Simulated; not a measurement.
All numbers below come from DFT PBE, scalar-relativistic, plane waves, PAW. Settings: cutoff 420 eV, Γ-centred meshes spaced at most about 0.3 Å⁻¹ (2π included), Gaussian smearing. No spin polarisation in the final relaxations.

All energies are static (0 K, no zero-point motion).

Two forms of MgCd5S6 were relaxed alike.

A.

Space group P4/mmm (No. 123). a = 3.858 Å, b = 3.858 Å, c = 16.389 Å, α = 90.00°, β = 90.00°, γ = 90.00°
```tsv
atom	site	symmetry	x	y	z
Mg	1d	4/mmm	0.5000	0.5000	0.5000
Cd	1a	4/mmm	0.0000	0.0000	0.0000
Cd	2h	4mm	0.5000	0.5000	0.8310
Cd	2g	4mm	0.0000	0.0000	0.6641
S	2g	4mm	0.0000	0.0000	0.8316
S	2h	4mm	0.5000	0.5000	0.6616
S	1b	4/mmm	0.0000	0.0000	0.5000
S	1c	4/mmm	0.5000	0.5000	0.0000
```

B.

Space group P-4m2 (No. 115). a = 4.168 Å, b = 4.168 Å, c = 17.620 Å, α = 90.00°, β = 90.00°, γ = 90.00°
| atom | site | symmetry | x | y | z |
| --- | --- | --- | --- | --- | --- |
| Mg | 1b | -4m2 | 0.5000 | 0.5000 | 0.0000 |
| Cd | 2e | 2mm. | 0.0000 | 0.0000 | 0.8389 |
| Cd | 2f | 2mm. | 0.5000 | 0.5000 | 0.3306 |
| Cd | 1d | -4m2 | 0.0000 | 0.0000 | 0.5000 |
| S | 2g | 2mm. | 0.5000 | 0.0000 | 0.0761 |
| S | 2g | 2mm. | 0.0000 | 0.5000 | 0.2459 |
| S | 2g | 2mm. | 0.5000 | 0.0000 | 0.4153 |

Problem. Which would you expect to be lower, and how large is the difference?

Solution. B is lower, by 120 meV/atom. A has Mg and Cd ordered on rock salt sites, space group P4/mmm (No. 123), 20.3 Å³/atom and a gap of 0.25 eV on its mesh; B has Mg and Cd ordered on zinc blende sites, space group P-4m2 (No. 115), 25.5 Å³/atom and a gap of 1.30 eV. Counting S atoms around Cd and Mg (those within 1.25 times the shortest such distance or 1.15 times the sum of covalent radii), A has Mg 6, Cd 6 and B has Mg 4, Cd 4. The lower one is the more open, so pressure narrows the difference. Both come from invented guesses.

Kohn–Sham gaps at this level usually fall short of measured ones. Cells relaxed within their symmetry can be saddle points.

Time and hardware: of two of the runs behind this (PBE cell relaxation; inputs of 12 atoms), the shorter took 5.5 min of wall time and the longer 7.3 min, on one thread of Intel Xeon Platinum 8259CL (Skylake/Cascade Lake). Launch command: `dft run input.yaml --threads 1 --pin off --max-ram 2560MiB --backend cpu --events-out ev --progress --plain --runs-dir out`. The hosts were shared, and the program was a development build.
